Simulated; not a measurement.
Pt: forces and stress of a distorted cell

Cell: elemental Pt built from the diamond structure and then distorted, expanded.

Level of theory: PBE (all-electron PAW with datasets made for this cell, scalar-relativistic, Dirac core shells, point nucleus). k-points 2×2×2 (shift 0.5, 0.5, 0.5 mesh steps), Fermi–Dirac smearing of 0.15 eV. The mesh is coarse, so the numbers hold for this sampling and aren't converged over the zone. In metals such a mesh can move stress, forces and moments by their own size. On this fcc-type cell the shift lowers the mesh's symmetry. Spin-restricted. Labels count atoms in the order given.

```xyz
2
Lattice="-3.0336 0.1127 3.1294 -0.0700 2.9114 3.1722 -3.2034 3.0384 -0.0571" Properties=species:S:1:pos:R:3 pbc="T T T"
Pt   -3.9900    5.1218    3.1586
Pt   -5.5830    6.7244    4.9025
```

Forces (eV/Å): Pt1 (-0.317, 0.230, 1.757); Pt2 (0.317, -0.230, -1.757).

Stress xx yy zz yz xz xy in GPa, positive in compression: -5.47 -7.30 -7.23 -0.96 1.82 8.46.

```
Pressure      : -6.67 GPa
Largest force : 1.800 eV/Å
```
